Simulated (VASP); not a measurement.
# Be2C (strained antifluorite), r²SCAN single-point calculation: the unnamed code's output and VASP's

```xyz
3
Lattice="0.0432 2.2037 2.2037 2.2037 0.0432 2.2037 2.2037 2.2037 0.0432" Properties=species:S:1:pos:R:3 pbc="T T T"
C     0.0000    0.0000    0.0000
Be    1.1174    1.1174    1.1174
Be    3.3332    3.3332    3.3332
```

The unnamed code printed

```
SCF 1 converged in 6 iterations: F = -439.183161 eV  dr2 = 3.35e-8
  greatest PAW one-centre occupation: 0.636 electrons in one spin orbital (limit 2), on the C atom at site 0 (counted from 0), in its partial waves of l = 0
NSCF: frozen V_eff on 7 k-points
SCF converged after 6 iterations
Free energy (F): -439.183161 eV
Harris-Foulkes:  -439.183161 eV  (|F-HF|=1.08e-8)
Internal energy: -439.183161 eV  (E = F + TS)
E sigma→0 (E₀):  -439.183161 eV
Fermi energy:    9.316074 eV
--- Per-component energies (eV) ---
  E_band       = 20.957320
  E_kinetic    = 134.079076
  E_local      = -88.440283  (includes V_loc(G=0)·N_el)
  E_nonlocal   = 34.201498
  E_hartree    = 28.485341
  E_xc         = -86.809233
  E_vxc        = -112.137744  (∫ρ·V_xc dr)
  E_paw        = -222.455371  (= ΣΔE_a)
  E_vpaw       = -9.125746  (= ΣTr[D̂ρ^β])
  E_aug_tail   = 0.000004  (compensation charges beyond the density's cutoff)
  E_vtau       = 5.411633  (kinetic-family band-sum trace: ∫τ·v_τ [+ j·A + Jᵃ·Aᵃ] dr)
  E_ewald      = -238.195366
  E_core_change = -0.048828  (= ΣΔE_core)
  E_smearing   = -0.000000  (= −TS)
  E_closure    = -0.000000  (closes the sum)
  Σ components = -439.183161   (vs F -439.183161, Δ=0.00e0)
--- Forces (eV/Å), atoms counted from 1 ---
  atom   1  C     -0.00000000     0.00000000     0.00000000
  atom   2  Be     0.00011080     0.00011080     0.00011080
  atom   3  Be    -0.00011080    -0.00011080    -0.00011080
  max |Σ_I F_I| component: 9.26e-18 eV/Å
--- Stress (GPa, compression-positive) ---
       -5.517133      -3.544015      -3.544015
       -3.544015      -5.517133      -3.544015
       -3.544015      -3.544015      -5.517133
  P = ⅓ Tr σ = -5.5171 GPa (-55.171 kbar)
--- Band table (eV; the first three rows and the last of 116) ---
  k-point 0: bands = ["-6.4566", "9.2399", "9.3161", "9.3161", "13.3586", "14.0981", "14.0981", "16.5269"]
  k-point 1: bands = ["-6.2888", "8.0047", "8.9376", "8.9988", "13.8252", "14.5577", "14.8218", "16.9983"]
  k-point 2: bands = ["-5.7932", "5.6208", "8.3464", "8.3724", "14.6182", "15.3187", "15.6382", "18.1144"]
  k-point 115: bands = ["-3.7242", "0.3152", "7.6206", "7.6206", "15.0146", "15.0146", "16.9625", "20.0337"]
```

Each program uses its own PAW datasets. VASP's cell holds 8 valence electrons and the unnamed code's 8. The unnamed code's stress includes a Pulay correction; VASP's doesn't.

Problem. What does VASP give for the same cell and level of theory?

Solution. gap between bands v and c 1.48 eV; least direct gap 4.03 eV; pressure -4.5 GPa.

From OUTCAR

```
k-points           NKPTS =    116   k-points in BZ     NKDIM =    116   number of bands    NBANDS=     11

   NELECT =       8.0000    total number of electrons

   dimension x,y,z NGX =    24 NGY =   24 NGZ =   24
   dimension x,y,z NGXF=    48 NGYF=   48 NGZF=   48

  energy-cutoff  :      520.00
  volume of cell :       20.77
      direct lattice vectors                 reciprocal lattice vectors
     0.043209713  2.203695351  2.203695351    -0.233676336  0.229182561  0.229182561
     2.203695351  0.043209713  2.203695351     0.229182561 -0.233676336  0.229182561
     2.203695351  2.203695351  0.043209713     0.229182561  0.229182561 -0.233676336

 k-points in reciprocal lattice and weights: KPOINTS created by Atomic Simulation Env
   0.00000000  0.00000000  0.00000000       0.001
   0.10000000  0.00000000  0.00000000       0.006
   0.20000000  0.00000000  0.00000000       0.006
   0.30000000  0.00000000  0.00000000       0.006
   0.40000000  0.00000000  0.00000000       0.006
   0.50000000  0.00000000  0.00000000       0.003
   0.10000000  0.10000000  0.00000000       0.006
   0.20000000  0.10000000  0.00000000       0.012
   ...

 E-fermi :   7.6107

 k-point     1 :       0.0000    0.0000    0.0000
  band No.  band energies     occupation
      1      -8.2692      2.00000
      2       7.4336      2.00000
      3       7.5107      2.00000
      4       7.5107      2.00000
      5      11.5390      0.00000
      6      12.2699      0.00000
      7      12.2699      0.00000
      8      14.7311      0.00000
      9      21.5541      0.00000
     10      21.7519      0.00000
     11      21.7519      0.00000

 k-point     2 :       0.1000    0.0000    0.0000
  band No.  band energies     occupation
      1      -8.1013      2.00000
      2       6.1965      2.00000
      3       7.1304      2.00000
      4       7.1921      2.00000
      5      12.0075      0.00000
      6      12.7307      0.00000
      7      12.9989      0.00000
      8      15.1986      0.00000
      9      20.2374      0.00000
     10      20.4945      0.00000
     11      22.0861      0.00000

 k-point     3 :       0.2000    0.0000    0.0000
  band No.  band energies     occupation
      1      -7.6054      2.00000
      2       3.8108      2.00000
      3       6.5380      2.00000
      4       6.5641      2.00000
      5      12.8032      0.00000
      6      13.4929      0.00000
      7      13.8234      0.00000
      8      16.3065      0.00000
      9      19.1030      0.00000
     10      19.5403      0.00000
     11      23.0728      0.00000

 k-point     4 :       0.3000    0.0000    0.0000
  band No.  band energies     occupation
      1      -6.8170      2.00000
      2       1.4376      2.00000
      3       6.0012      2.00000
      4       6.0287      2.00000
      5      13.0763      0.00000
      6      13.6076      0.00000
      7      14.2799      0.00000
      8      17.2626      0.00000
      9      19.6102      0.00000
     10      20.2526      0.00000
     11      24.2525      0.00000

 k-point     5 :       0.4000    0.0000    0.0000
  band No.  band energies     occupation
      1      -5.8715      2.00000
      2      -0.5163      2.00000
      3       5.6415      2.00000
      4       5.7147      2.00000
      5      12.8164      0.00000
      6      13.2782      0.00000
      7      14.5946      0.00000
      8      17.8638      0.00000
      9      21.3118      0.00000
     10      22.1226      0.00000
     11      25.1595      0.00000

 k-point     6 :       0.5000    0.0000    0.0000
  band No.  band energies     occupation
      1      -5.3190      2.00000
      2      -1.4125      2.00000
      3       5.5199      2.00000
      4       5.6109      2.00000
      5      12.6515      0.00000
      6      13.1083      0.00000
      7      14.7254      0.00000
      8      18.0729      0.00000
      9      22.4693      0.00000
     10      23.3713      0.00000
     11      25.6108      0.00000

 k-point     7 :       0.1000    0.1000    0.0000
  band No.  band energies     occupation
      1      -8.0488      2.00000
      2       6.4742      2.00000
      3       6.6304      2.00000
      4       6.7605      2.00000
      5      12.0691      0.00000
      6      13.0984      0.00000
      7      13.3649      0.00000
      8      14.9981      0.00000
      9      19.1135      0.00000
     10      22.2077      0.00000
     11      22.3593      0.00000

 k-point     8 :       0.2000    0.1000    0.0000
  band No.  band energies     occupation
      1      -7.6661      2.00000
      2       4.6284      2.00000
      3       5.7486      2.00000
      4       6.5687      2.00000
      5      12.5899      0.00000
      6      13.9261      0.00000
      7      14.3245      0.00000
      8      15.1366      0.00000
      9      18.6232      0.00000
     10      21.5625      0.00000
     11      23.1904      0.00000

 ...

  Total       -0.5874137     -0.5874137     -0.5874137     -0.4596793     -0.4596793     -0.4596793
  in kB      -45.3036629    -45.3036629    -45.3036629    -35.4522828    -35.4522828    -35.4522828
  external PRESSURE =     -45.3036629 kB  Pullay stress =       0.0000000 kB

 POSITION                                       TOTAL-FORCE (eV/Angst)
 -----------------------------------------------------------------------------------
      0.00000      0.00000      0.00000        -0.000000      0.000000     -0.000000
      1.11741      1.11741      1.11741        -0.000909     -0.000909     -0.000909
      3.33319      3.33319      3.33319         0.000909      0.000909      0.000909
 -----------------------------------------------------------------------------------
    total drift:                               -0.000000     -0.000000     -0.000000

  FREE ENERGIE OF THE ION-ELECTRON SYSTEM (eV)
  ---------------------------------------------------
  free  energy   TOTEN  =       -19.4498604102 eV

  energy  without entropy=      -19.4498604102  energy(sigma->0) =      -19.44986041
```

The r2SCAN single point behind this (3 atoms in its input) took 49 s of wall time on one MPI rank of Intel Xeon Platinum 8488C. Command: `mpirun -np 1 vasp_std`. The host was shared with other jobs, which can slow a run.
